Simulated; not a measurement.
YbN, DFT, PBE, all-electron LAPW, scalar-relativistic, run on 1 thread of Arm Neoverse V2 on a shared host.

The structure comes from a relaxation in the same program, started in the rocksalt type. Whether it is a known phase or the ground state wasn't checked. The listed cell was then made from it by scaling, straining or moving an atom.

Command: `dft run input.yaml --threads 1 --pin off --max-ram 2048MiB --backend cpu --events-out ev --progress --plain --runs-dir out`

```yaml
crystal:
  lattice:
    - [0.0240047146, 2.4004714609, 2.4004714609]
    - [2.4004714609, 0.0240047146, 2.4004714609]
    - [2.4244761755, 2.4244761755, 0.0]
  atoms:
    - { symbol: Yb, position: [0.0, 0.0, 0.0] }
    - { symbol: "N", position: [0.5, 0.5, 0.5] }
kpoints:
  mp_grid: { grid: [14, 14, 14] }
scf:
  occupations: { method: fermi_dirac, width: 0.08 }
hamiltonian:
  xc: pbe
  pseudopotentials: { kind: all_electron, lapw: { basis_error: 0.00025 } }
output:
  forces: true
  stress: true
  eigenvalues: true
```

How large is the problem that the program sets up?

428 irreducible k-points, 471 plane waves at Γ, 29 bands.

About how long does it take, and how much memory does it use?

3.2 min of wall time for 17 SCF iterations, with a peak of 1.7 GiB. Times on shared machines scatter by tens of per cent.

And the same cell and mesh by frozen-core PAW, asked for forces, stress, eigenvalues, efg, on the same hardware?

15 s, peak memory 0.5 GiB.

And the same cell and mesh by crystal-made all-electron datasets, asked for forces, stress, eigenvalues, efg, on the same hardware?

75 s, peak memory 1 GiB.
